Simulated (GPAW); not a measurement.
Runs of GPAW 26.7.0 on CoO. It takes space group P-6m2 (No. 187, hexagonal). The conventional cell has a = 2.828 Å, b = 2.828 Å, c = 2.722 Å, α = 90.00°, β = 90.00°, γ = 120.00°. Around Co (site symmetry -6m2) lie 6 O at 2.13 Å. O (site symmetry -6m2) has 6 Co at 2.13 Å as nearest neighbours. The cell was built by a generator and needn't be a form met in nature.

| level | potentials or basis | gap on the mesh (eV) | pressure (GPa) | moment (μB) | relaxed volume (Å³/atom) |
| --- | --- | --- | --- | --- | --- |
| PBE | GPAW PAW data sets (gpaw-data 1.2.1), pw | none | 0.0 | 3.00 | 9.45 |
| PBE+D4 | GPAW PAW data sets (gpaw-data 1.2.1), pw | none | -0.2 | 3.00 | (a) |
| LDA | the program's PAW data sets (release 1.2.1) made for this functional, pw | none | -0.2 | 2.98 | 8.69 |
| PBEsol | PAW data sets generated in the run's folder for this functional, pw | none | -0.3 | 3.00 | (b) |

Alike in all rows: task relaxation of cell and atoms; spin collinear, ferromagnetic start; cell relaxed; k mesh 8 × 8 × 7; cutoff (eV) 800; smearing fermi-dirac 0.05 eV.

Q: Fill in the values left out.

A: (a) 9.29; (b) 9.02.

Caveats: each step starts from the last one's moments, so a moment once lost doesn't come back; the real-space grid changes only in steps as the cell moves; a cell with one magnetic atom can't hold antiferromagnetic order, which such compounds often take; semilocal functionals often make such compounds metallic where correlation or magnetic order opens a gap, which also shifts bond lengths; pairwise dispersion overbinds metals, which lowers pressure and volume (some runs).

A gap of «none» marks a metal or a gap under the smearing width.

Wall time of the runs with 2 atoms in the input: PBE cell relaxation, 61 s; PBEsol cell relaxation, 2.2 min; LDA cell relaxation, 2.8 min; PBE+D4 cell relaxation, 5.4 min. They ran on one thread of Arm Neoverse V1 or Arm Neoverse V2. The times give a sense of scale, and aren't a controlled comparison. The hosts were shared, so the times are rough.
